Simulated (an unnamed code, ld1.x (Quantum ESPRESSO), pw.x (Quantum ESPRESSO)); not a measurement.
# Equation-of-state test of one ultrasoft potential (Mo)

- Element: molybdenum
- Generator: ld1.x (Quantum ESPRESSO) 7.5
- Type: ultrasoft
- Functional: LDA (PW92)
- Relativity: scalar-relativistic
- Frozen core: [Ar] 3d10
- Valence charge: 14
- Reference configuration: 4s2 4p6 4d5 5s1 5p0
- Partial waves: 4s (bound): rcut 1.45, rcutus 1.65 bohr; 5s (bound): rcut 1.45, rcutus 1.65 bohr; 4p (bound): rcut 1.85, rcutus 2.00 bohr; 5p (bound, empty): rcut 1.85, rcutus 2.00 bohr; 4d (bound): rcut 2.05, rcutus 2.30 bohr; 4d channel at 1.45 Ry: rcut 2.05, rcutus 2.30 bohr
- Local potential: all-electron potential smoothed inside 1.45 bohr (lloc = -1)
- Core correction: a·sin(br)/r model core inside 1.45 bohr
- Augmentation charge: PSQ, inside the norm-conserving radii

Crystal test: bcc Mo in pw.x 7.5, no spin, 15³ k-points, Fermi–Dirac smearing 0.01 Ry, cutoffs 40/320 Ry. The lattice is a test structure that the element need not adopt, and mesh and smearing are coarse.

pw.x input:

```
&control
  calculation='scf', prefix='x', pseudo_dir='./', outdir='./tmp', tstress=.true., disk_io='none'
/
&system
  ibrav=0, nat=1, ntyp=1, ecutwfc=40, ecutrho=320, nbnd=15,
  occupations='smearing', smearing='fd', degauss=0.01
/
&electrons
  conv_thr=1e-09, mixing_beta=0.4, electron_maxstep=70
/
ATOMIC_SPECIES
Mo 1.0 Mo.UPF
CELL_PARAMETERS angstrom
  -1.55592598 1.55592598 1.55592598
  1.55592598 -1.55592598 1.55592598
  1.55592598 1.55592598 -1.55592598
ATOMIC_POSITIONS crystal
Mo 0.0000 0.0000 0.0000
K_POINTS automatic
15 15 15 0 0 0
```

```bash
pw.x < Mo.scf.in > Mo.scf.out
```

**Question.** How does the run end?

**Answer.** Failed (cdiaghg: S matrix not positive definite). The atomic test gives a lowest overlap eigenvalue of -2.39 in the d channel. The ghost test of this file was not conclusive. Its overlap operator is not positive definite. Atomic configuration tests: test run stopped at test 4 of 9 (negative rho). The log shows:

```
Message from routine setup:
     using ibrav=0 with symmetry is DISCOURAGED, use correct ibrav instead
     lattice parameter (alat)  =       5.0927  a.u.
     unit-cell volume          =     101.6772 (a.u.)^3
     number of electrons       =        14.00
     number of Kohn-Sham states=           15
     kinetic-energy cutoff     =      40.0000  Ry
     charge density cutoff     =     320.0000  Ry
     scf convergence threshold =      1.0E-09
     Exchange-correlation= PW
     number of k points=   120  Fermi-Dirac smearing, width (Ry)=  0.0100
     iteration #  1     ecut=    40.00 Ry     beta= 0.40
     Error in routine cdiaghg (50):
     S matrix not positive definite
```
